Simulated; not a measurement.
Be₂ZnO₃ (Cmc2_1) at 2 levels of theory

One geometry, relaxed with PBE; plane waves with PAW potentials, scalar-relativistic. No spin polarisation. Gaps are the least over mesh and band path; pressure is positive in compression.

```xyz
12
Lattice="4.3601 -2.5059 0.0000 4.3601 2.5059 0.0000 0.0000 0.0000 4.6336" Properties=species:S:1:pos:R:3 pbc="T T T"
Be    5.8758    0.8023    2.3397
Be    5.8758   -0.8023    0.0229
Be    2.8445    0.8023    2.3397
Be    2.8445   -0.8023    0.0229
Zn    4.3601    1.6038    4.6131
Zn    4.3601   -1.6038    2.2963
O     6.0358    0.7197    4.0065
O     2.6844    0.7197    4.0065
O     4.3601   -1.4227    4.3067
O     6.0358   -0.7197    1.6898
O     2.6844   -0.7197    1.6898
O     4.3601    1.4227    1.9900
```

```json
{"level": "PBE", "cutoff (eV)": "420", "k mesh": "6×6×6", "gap (eV)": "3.75", "pressure (GPa)": "0.0"}
```

Q: What comes out on the same cell with r2SCAN?

A:
| level | cutoff (eV) | k mesh | gap (eV) | pressure (GPa) |
| --- | --- | --- | --- | --- |
| r2SCAN | 500 | 6×6×6 | 4.34 | -5.7 |

The cell was found from a proposed guess, not taken from experiment.

Wall time of the runs with 12 atoms in the input, where recorded: PBE cell relaxation (2 runs), 36 to 71 s each; PBE single point, 1.7 min; r2SCAN single point, 2.7 min. They ran on one thread of Intel Xeon Platinum 8488C (Sapphire Rapids). This isn't a like-for-like benchmark. The hosts were shared, so the times are rough. The program was a development build.
